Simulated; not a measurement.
**Structure search for SnGeTe2**

Theory: DFT PBE, scalar-relativistic, plane waves, PAW. Settings: cutoff 420 eV, Γ-centred meshes spaced at most about 0.3 Å⁻¹, and about 0.25 Å⁻¹ or finer for metals (2π included), Gaussian smearing. No spin polarisation.

The zero of energy is the elements' standard structures at the same level; no fitted shifts are applied. The references include grey tin.

All energies are static (0 K, no zero-point motion). Larger cells and other orderings weren't all tried, so the list isn't exhaustive. The k mesh leaves some 4 meV/atom of noise in the energy of each metallic cell. No dispersion correction is applied, so the spacing and binding between layers, chains or molecules are poorly described (Pmn2_1), and this can change margins and order among such cells. Spin–orbit coupling, which can matter for Te, is left out. Kohn–Sham gaps at this level usually fall short of measured ones. The missing spin–orbit coupling can work the other way here. The zero gap of P4/mmm may come from the functional, which often closes small gaps. The reference form of Te is held partly by dispersion forces, which this level lacks.

Invented guesses were relaxed alike, and ends that match in structure were merged. ΔE counts from the first row. Coordination counts Te atoms around Ge and Sn (those within 1.25 times the shortest such distance or 1.15 times the sum of covalent radii; a plus sign parts nearer from farther groups; the shortest distance is added where it is long for a bond). The ends were matched against large subsets of the Crystallography Open Database and the Materials Project, so a missing match doesn't prove that a structure is unreported.

```csv
#,reached from,type and space group,atoms,Å³/atom,coordination,ΔE (meV/atom),gap on mesh (eV),in databases
1,Sn and Ge ordered on rock salt sites,R3m (No. 160),4,30.5,"Sn 3+3, Ge 3+3",0,0.44,no match
2,Sn and Ge ordered on rock salt sites,P4/mmm (No. 123),4,30.2,"Sn 6, Ge 6 from 3.1 Å",30,0.00,no match
3,Ge/Sn ordered on a cell of GeTe,Pmn2_1 (No. 31),8,31.4,"Sn 3+2+1, Ge 3",34,0.23,no match
```

The lowest: Space group R3m (No. 160), trigonal, a = 4.370 Å, c = 22.156 Å. Around Sn lie 3 Te at 3.05 Å and 3 Te at 3.37 Å; Ge is surrounded by 3 Te at 2.91 Å and 3 Te at 3.21 Å; Te on its first site is surrounded by 3 Ge at 2.91 Å and 3 Sn at 3.37 Å; around Te on its second site lie 3 Sn at 3.05 Å and 3 Ge at 3.21 Å. Its energy over the elements is −0.180 eV/atom. A negative formation energy is needed for stability but isn't enough: competing phases decide. An observed structure of this formula, if there is one, may be missing.

Space group R3m:H (No. 160). a = 4.370 Å, b = 4.370 Å, c = 22.156 Å, α = 90.00°, β = 90.00°, γ = 120.00°
```
atom  site  symmetry       x       y       z
  Sn    3a        3m  0.3333  0.6667  0.1673
  Ge    3a        3m  0.0000  0.0000  0.0007
  Te    3a        3m  0.6667  0.3333  0.0664
  Te    3a        3m  0.0000  0.0000  0.2447
```

The second: Space group P4/mmm (No. 123), tetragonal, a = 4.403 Å, c = 6.224 Å. Around Sn lie 6 Te at 3.11 Å; Ge is surrounded by 6 Te at 3.11 Å; around Te on its first site lie 2 Ge at 3.11 Å and 4 Sn at 3.11 Å; Te on its second site has 2 Sn at 3.11 Å and 4 Ge at 3.11 Å. Counting Te atoms around Ge and Sn, the first has Sn 3+3, Ge 3+3 and the second has Sn 6, Ge 6 from 3.1 Å. Cells relaxed within their symmetry can be saddle points.

```
CELL_PARAMETERS angstrom
4.40293 0.00000 0.00000
0.00000 4.40293 0.00000
0.00000 0.00000 6.22418
ATOMIC_POSITIONS crystal
Sn 0.50000 0.50000 0.50000
Ge 0.00000 0.00000 0.00000
Te 0.00000 0.00000 0.50000
Te 0.50000 0.50000 0.00000
```

Some structure types and database cells were kept out of the candidates from the start, so a known form may be missing.
